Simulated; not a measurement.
# Relaxation: KCl

Input:

```yaml
crystal:
  lattice:
    - [-3.28649417, 0.01092401, 3.29774486]
    - [3.2844753, 0.00319713, 3.29572599]
    - [-0.00772688, 6.58183472, 0.01412113]
  atoms:
    - { symbol: K, position: [0.993216, 0.028472, 0.995779] }
    - { symbol: K, position: [0.475253, 0.44169, 0.50714] }
    - { symbol: Cl, position: [0.051995, 0.044355, 0.496593] }
    - { symbol: Cl, position: [0.456982, 0.544185, 0.989843] }
kpoints:
  mp_grid: { grid: [4, 4, 3], shift: [0.5, 0.0, 0.0] }
magnetization:
  spin_polarized: false
scf:
  occupations: { method: fermi_dirac }
  lower_state_search: "off"
hamiltonian:
  pseudopotentials: { kind: paw }
  xc: r2scan
basis:
  ecutwfc: 500
  fft_grid_basis: typed
relax:
  max_steps: 40
  cell: { p_target: 0.0 }
  f_tol: 0.03
output:
  forces: true
  stress: true
  eigenvalues: true
  bader: true
  populations: true
  elf: true
  write_potential: true
  volumetric_format: npy
  dos:
    e_range: [-12, 8]
    de: 0.05
    projected: { site_lists: { Cl: [Cl], K: [K] } }
  write_density: true
checkpoint:
  read: saved_state
```

The command:

```bash
dft run input.yaml --threads 2 --pin off --max-ram 2560MiB --backend cpu --events-out ev --progress --plain --runs-dir out
```

Origin of the cell: a known structure type with other elements, at an estimated volume, so it need not be a known compound.

The smearing width isn't typed, so it takes its default of 0.1 eV.

The saved state is a converged single point of the same cell.

Steps («new basis» is an SCF on plane waves selected anew at the same cell):

```csv
step,ΔF (meV/atom),max force component (eV/Å),P (GPa),volume (Å³),SCF iterations,step was
1,0.0,1.071,-0.71,142.58,5,accepted
2,-65.4,0.433,-0.77,133.82,6,accepted
3,-91.7,0.019,-0.04,124.87,6,accepted
4,-91.8,0.001,0.00,124.63,6,accepted
5,-91.6,0.001,0.00,124.63,5,new basis
```

Step 1, with forces in eV/Å:

```xyz
4
Lattice="-3.286 0.011 3.298 3.284 0.003 3.296 -0.008 6.582 0.014" Properties=species:S:1:pos:R:3:forces:R:3 pbc="T T T" step=1
K    -3.178    6.565    3.383    0.064    0.018   -0.046
K    -0.115    3.345    3.030    0.085   -0.054    1.071
Cl   -0.029    3.269    0.325    0.055   -0.019   -1.060
Cl    0.278    6.522    3.314   -0.203    0.055    0.034
```

Step 2, with forces in eV/Å:

```xyz
4
Lattice="-3.224 0.010 3.218 3.208 0.004 3.201 -0.006 6.483 0.014" Properties=species:S:1:pos:R:3:forces:R:3 pbc="T T T" step=2
K    -3.187    6.480    3.278    0.110   -0.003   -0.037
K     0.001    3.266    3.094    0.044   -0.060    0.433
Cl    0.041    3.226    0.185   -0.007   -0.009   -0.429
Cl    0.148    6.432    3.239   -0.147    0.072    0.034
```

Step 3, with forces in eV/Å:

```xyz
4
Lattice="-3.150 0.004 3.147 3.146 0.002 3.143 -0.002 6.307 0.006" Properties=species:S:1:pos:R:3:forces:R:3 pbc="T T T" step=3
K    -3.076    6.292    3.182   -0.005    0.005   -0.001
K     0.049    3.142    3.170    0.005   -0.004    0.019
Cl    0.050    3.135    0.037    0.007    0.001   -0.018
Cl    0.072    6.295    3.180   -0.006   -0.003    0.000
```

Step 5, with forces in eV/Å:

```xyz
4
Lattice="-3.147 0.001 3.146 3.146 0.001 3.146 -0.001 6.295 0.002" Properties=species:S:1:pos:R:3:forces:R:3 pbc="T T T" step=5
K    -3.082    6.280    3.176   -0.001   -0.001    0.000
K     0.061    3.131    3.176    0.001    0.001    0.000
Cl    0.061    3.131    0.029    0.001    0.000    0.000
Cl    0.065    6.279    3.176   -0.001    0.000    0.000
```

| Quantity | Value |
| --- | --- |
| Free energy lowered by | 91.6 meV/atom |
| Volume change | -12.59 % |
| Final pressure | 0.00 GPa |
| Relaxation steps listed | 5 |
| Gap on the mesh | 6.10 eV |

Time: 77 s on 2 threads of Arm Neoverse V1 (shared host), peak memory 0.61 GiB, from a saved density.
